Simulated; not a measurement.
## Is this CaF2 structure stable?

It was reached by relaxing an invented guess, and it needn't be the stable form of this composition.

The calculation used DFT PBE+D3(BJ), scalar-relativistic, plane waves, PAW. Cutoff 420 eV, Γ-centred 6×6×6 mesh (3-atom cell), Gaussian smearing of 0.02 eV, no spin polarisation.

```
Ca F
1.0
     3.58553    0.00000    0.00000
    -1.79277    3.10516    0.00000
     0.00000    0.00000    4.30609
Ca F
1 2
Direct
  0.00000 0.00000 0.00000
  0.33333 0.66667 0.77661
  0.66667 0.33333 0.22339
```

Energies over the elements count from the elements' standard structures at the same level (F₂ as a molecule), with no fitted energy shifts.

Task: These tests were run: energy against the elements; phonons on a 2×2×2 q mesh. What do they show?

Result:

```csv
test,result
energy against the elements,−3.829 eV/atom
phonons on a 2×2×2 q mesh,imaginary modes down to 18i cm⁻¹
```

It fails one test: phonons on a 2×2×2 q mesh. So it isn't even a local minimum.

The run for the phonons used a 6×6×6 k mesh.

Wall-clock times, where recorded: PBE+D3(BJ) single point (3 atoms), 1.1 s; PBE+D3(BJ) cell relaxation (2 runs, 3 atoms), 10 to 15 s each; PBE+D3(BJ) phonon run, 1.7 min. They ran on one thread of AMD EPYC 7R43 (Zen 3). This isn't a like-for-like benchmark. The hosts were shared with other jobs. The program was a development build.
